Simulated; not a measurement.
**Structure relaxation of Ba2N**

Computed with an electronic-structure code, DFT PBE, scalar-relativistic, plane waves, PAW. Cutoff 420 eV, Γ-centred k mesh, Gaussian smearing, no spin polarisation in the final step.

A relaxed cell is given with its space group left out.

```xyz
6
Lattice="-2.9344 2.9344 6.0110 2.9344 -2.9344 6.0110 2.9344 2.9344 -6.0110" Properties=species:S:1:pos:R:3 pbc="T T T"
Ba    0.0000    0.0000    2.5678
Ba    0.0000    2.9344    5.5733
Ba    0.0000    2.9344    0.4377
Ba    0.0000    0.0000    9.4542
N     0.0000    0.0000    0.0000
N     0.0000    2.9344    3.0055
```

Formation energies are uncorrected and refer to the elements' standard structures at the same level (N₂ as a molecule).

Task: What space group does it have?

Result: I4_1/amd (No. 141). Conventional cell: a = 5.869 Å, c = 12.022 Å. Ba is coordinated by 1 N at 2.57 Å and 2 N at 2.97 Å; N is coordinated by 2 Ba at 2.57 Å and 4 Ba at 2.97 Å.

Task: How far does it lie from the elements in energy?

Result: -0.33 eV/atom.

Task: Is it a metal?

Result: Yes, bands cross the Fermi level on the 10×10×10 mesh.

The final run used a 10×10×10 mesh on its 6-atom cell and 0.10 eV smearing. For metals, differences of a few meV/atom aren't resolved. The cell came from a trial start, so Ba2N may not exist in this structure.

Time and hardware: 4 timed runs behind this took 3.5 s to 4.9 min of wall time each, on one thread of Intel Xeon Platinum 8488C (Sapphire Rapids), where recorded. Among them: PBE single point, 8.9 s; PBE cell relaxation, 4.9 min. The times give a sense of scale, and aren't a controlled comparison. Some hosts were shared, so the times are rough. The program was a development build.
